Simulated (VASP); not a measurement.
# CuO (F-43m) in VASP: further runs, part 2 of 2

VASP 6.6.1.

## (5) Wannier functions by SCDM, PBE

Contents of POSCAR:

```
CuO
1.0
    0.0000000000      2.3272527300      2.3272527300
    2.3272527300      0.0000000000      2.3272527300
    2.3272527300      2.3272527300      0.0000000000
Cu O
1 1
Direct
    0.0000000000      0.0000000000      0.0000000000
    0.2500000000      0.2500000000      0.2500000000
```

Contents of INCAR.step1:

```
PREC = Accurate ; ENCUT = 520
EDIFF = 1E-6 ; ISMEAR = 0
SIGMA = 0.02 ; LREAL = F
LASPH = T ; NELM = 60
ALGO = Normal ; ISIF = 2
LWAVE = T ; LCHARG = T
GGA = PE
```

Contents of INCAR.step2:

```
PREC = Accurate ; ENCUT = 520
EDIFF = 1E-6 ; ISMEAR = 0
SIGMA = 0.02 ; LREAL = F
LASPH = T ; NELM = 60
ALGO = Normal ; ISIF = 2
LWAVE = F ; LCHARG = F
GGA = PE ; ISTART = 1
ICHARG = 11 ; ISYM = -1
NUM_WANN = 8 ; LSCDM = T
```

Contents of KPOINTS:

```
regular mesh
0
Gamma
  5 5 5
```

Contents of KPOINTS_OPT:

```
path GXWKGLUWLK,UX
12
line-mode
reciprocal
 0.0000000000  0.0000000000  0.0000000000  G
 0.5000000000  0.0000000000  0.5000000000  X

 0.5000000000  0.0000000000  0.5000000000  X
 0.5000000000  0.2500000000  0.7500000000  W

 0.5000000000  0.2500000000  0.7500000000  W
 0.3750000000  0.3750000000  0.7500000000  K

 0.3750000000  0.3750000000  0.7500000000  K
 0.0000000000  0.0000000000  0.0000000000  G

 0.0000000000  0.0000000000  0.0000000000  G
 0.5000000000  0.5000000000  0.5000000000  L

 0.5000000000  0.5000000000  0.5000000000  L
 0.6250000000  0.2500000000  0.6250000000  U

 0.6250000000  0.2500000000  0.6250000000  U
 0.5000000000  0.2500000000  0.7500000000  W

 0.5000000000  0.2500000000  0.7500000000  W
 0.5000000000  0.5000000000  0.5000000000  L

 0.5000000000  0.5000000000  0.5000000000  L
 0.3750000000  0.3750000000  0.7500000000  K

 0.6250000000  0.2500000000  0.6250000000  U
 0.5000000000  0.0000000000  0.5000000000  X
```

Contents of KPOINTS_WAN:

```
path GXWKGLUWLK,UX
12
line-mode
reciprocal
 0.0000000000  0.0000000000  0.0000000000  G
 0.5000000000  0.0000000000  0.5000000000  X

 0.5000000000  0.0000000000  0.5000000000  X
 0.5000000000  0.2500000000  0.7500000000  W

 0.5000000000  0.2500000000  0.7500000000  W
 0.3750000000  0.3750000000  0.7500000000  K

 0.3750000000  0.3750000000  0.7500000000  K
 0.0000000000  0.0000000000  0.0000000000  G

 0.0000000000  0.0000000000  0.0000000000  G
 0.5000000000  0.5000000000  0.5000000000  L

 0.5000000000  0.5000000000  0.5000000000  L
 0.6250000000  0.2500000000  0.6250000000  U

 0.6250000000  0.2500000000  0.6250000000  U
 0.5000000000  0.2500000000  0.7500000000  W

 0.5000000000  0.2500000000  0.7500000000  W
 0.5000000000  0.5000000000  0.5000000000  L

 0.5000000000  0.5000000000  0.5000000000  L
 0.3750000000  0.3750000000  0.7500000000  K

 0.6250000000  0.2500000000  0.6250000000  U
 0.5000000000  0.0000000000  0.5000000000  X
```

Potentials or basis: VASP PAW PBE potentials, release 64 (Cu, O).

Started as:

```
$ cat potpaw_PBE.64/Cu/POTCAR potpaw_PBE.64/O/POTCAR > POTCAR
$ cp INCAR.step1 INCAR
$ mpirun -np 1 vasp_std > vasp.out
$ cp INCAR.step2 INCAR
$ mpirun -np 1 vasp_std > vasp.out
```

OUTCAR:

```text
PREC = Accurate
   ENCUT = 520
   EDIFF = 1E-6
   ISMEAR = 0
   LREAL = F
   LASPH = T
   NELM = 60
   ISIF = 2
   GGA = PE
   ISTART = 1
   ICHARG = 11
   ISYM = -1

 ion  position               nearest neighbor table
   1  0.000  0.000  0.000-   2 2.02   2 2.02   2 2.02   2 2.02
   2  0.250  0.250  0.250-   1 2.02   1 2.02   1 2.02   1 2.02

IMPORTANT INFORMATION: All symmetrisations will be switched off!
NOSYMM: (Re-)initialisation of all symmetry stuff for point group C_1.
[... 511 lines left out ...]

------------------------ aborting loop because EDIFF is reached ----------------------------------------

  FORCE on cell =-STRESS in cart. coord.  units (eV):
  Direction    XX          YY          ZZ          XY          YZ          ZX
  --------------------------------------------------------------------------------------
  -------------------------------------------------------------------------------------
  Total       -1.5716398     -1.5716295     -1.5716565      0.0000047      0.0000313      0.0000376
  in kB      -99.8856151    -99.8849616    -99.8866795      0.0003018      0.0019878      0.0023903
  external PRESSURE =     -99.8857521 kB  Pullay stress =       0.0000000 kB

 VOLUME and BASIS-vectors are now :
 -----------------------------------------------------------------------------
  energy-cutoff  :      520.00
  volume of cell :       25.21
      direct lattice vectors                 reciprocal lattice vectors
     0.000000000  2.327252730  2.327252730    -0.214845596  0.214845596  0.214845596
     2.327252730  0.000000000  2.327252730     0.214845596 -0.214845596  0.214845596
     2.327252730  2.327252730  0.000000000     0.214845596  0.214845596 -0.214845596

 POSITION                                       TOTAL-FORCE (eV/Angst)
 -----------------------------------------------------------------------------------
      0.00000      0.00000      0.00000         0.000017     -0.000030     -0.000036
      1.16363      1.16363      1.16363        -0.000017      0.000030      0.000036
 -----------------------------------------------------------------------------------
    total drift:                                0.000140      0.000059     -0.000057

  FREE ENERGIE OF THE ION-ELECTRON SYSTEM (eV)
  ---------------------------------------------------
  free  energy   TOTEN  =        -9.5165632296 eV

  energy  without entropy=       -9.5160204215  energy(sigma->0) =       -9.51629183
```

OSZICAR.step1:

```text
N       E                     dE             d eps       ncg     rms          rms(c)
DAV:   1     0.111000615414E+03    0.11100E+03   -0.82890E+03   240   0.196E+03
DAV:   2    -0.133771514054E+01   -0.11234E+03   -0.10212E+03   240   0.326E+02
DAV:   3    -0.122864266613E+02   -0.10949E+02   -0.10396E+02   288   0.113E+02
DAV:   4    -0.125547297247E+02   -0.26830E+00   -0.26718E+00   260   0.195E+01
DAV:   5    -0.125602973891E+02   -0.55677E-02   -0.55670E-02   300   0.270E+00    0.118E+01
DAV:   6    -0.116052901845E+02    0.95501E+00   -0.31638E+01   304   0.151E+02    0.106E+01
DAV:   7    -0.948738798108E+01    0.21179E+01   -0.89614E+00   320   0.120E+02    0.163E+00
DAV:   8    -0.953453124868E+01   -0.47143E-01   -0.74507E-01   248   0.880E+00    0.105E+00
DAV:   9    -0.951871968865E+01    0.15812E-01   -0.11346E-01   408   0.862E+00    0.639E-01
DAV:  10    -0.951204768823E+01    0.66720E-02   -0.18933E-02   376   0.363E+00    0.293E-01
DAV:  11    -0.951181863677E+01    0.22905E-03   -0.68732E-03   348   0.948E-01    0.632E-02
DAV:  12    -0.951177489591E+01    0.43741E-04   -0.17798E-04   348   0.299E-01    0.453E-02
DAV:  13    -0.951177431621E+01    0.57971E-06   -0.30662E-04   368   0.318E-01    0.259E-02
DAV:  14    -0.951176614723E+01    0.81690E-05   -0.31595E-05   348   0.153E-01    0.121E-02
DAV:  15    -0.951176532613E+01    0.82111E-06   -0.86488E-06   268   0.314E-02
   1 F= -.95117653E+01 E0= -.95114878E+01  d E =-.555094E-03
```

It took 34 s on 1 thread of Intel Xeon Platinum 8259CL at 2.50GHz (Skylake/Cascade Lake), shared host; peak memory 0.19 GiB.

What came out:

* Band gap along the path: none (metal or under the smearing width)

Levels at the corners of the path, in eV from the Fermi level:
| point | band 7 | band 8 | band 9 | band 10 | band 11 | band 12 |
| --- | --- | --- | --- | --- | --- | --- |
| Γ | 0.84 | 0.84 | 0.84 | 1.02 | 13.98 | 13.98 |
| X | -1.15 | -0.89 | -0.89 | 5.91 | 9.34 | 11.49 |
| X | -1.15 | -0.89 | -0.89 | 5.91 | 9.34 | 11.49 |
| W | -1.40 | -1.25 | -0.42 | 7.60 | 9.24 | 10.94 |
| W | -1.40 | -1.25 | -0.42 | 7.60 | 9.24 | 10.94 |
| K | -1.39 | -0.86 | -0.49 | 7.15 | 8.90 | 10.46 |
| K | -1.39 | -0.86 | -0.49 | 7.15 | 8.90 | 10.46 |
| Γ | 0.84 | 0.84 | 0.84 | 1.02 | 13.98 | 13.98 |
| Γ | 0.84 | 0.84 | 0.84 | 1.02 | 13.98 | 13.98 |
| L | -1.53 | 0.12 | 0.12 | 5.96 | 7.75 | 13.64 |
| L | -1.53 | 0.12 | 0.12 | 5.96 | 7.75 | 13.64 |
| U | -1.39 | -0.86 | -0.49 | 7.15 | 8.90 | 10.46 |
| U | -1.39 | -0.86 | -0.49 | 7.15 | 8.90 | 10.46 |
| W | -1.40 | -1.25 | -0.42 | 7.60 | 9.24 | 10.94 |
| W | -1.40 | -1.25 | -0.42 | 7.60 | 9.24 | 10.94 |
| L | -1.53 | 0.12 | 0.12 | 5.96 | 7.75 | 13.64 |
| L | -1.53 | 0.12 | 0.12 | 5.96 | 7.75 | 13.64 |
| K | -1.39 | -0.86 | -0.49 | 7.15 | 8.90 | 10.46 |
| U | -1.39 | -0.86 | -0.49 | 7.15 | 8.90 | 10.46 |
| X | -1.15 | -0.89 | -0.89 | 5.91 | 9.34 | 11.49 |

Caveat: the k mesh is coarse (spacing up to 0.47 Å⁻¹), so the values aren't converged; an odd number of electrons without spin polarisation forces a metal; a magnetic or distorted state may lie lower; the run has no spin polarisation; semilocal functionals often make such compounds metallic where correlation or magnetic order opens a gap, which also shifts bond lengths.
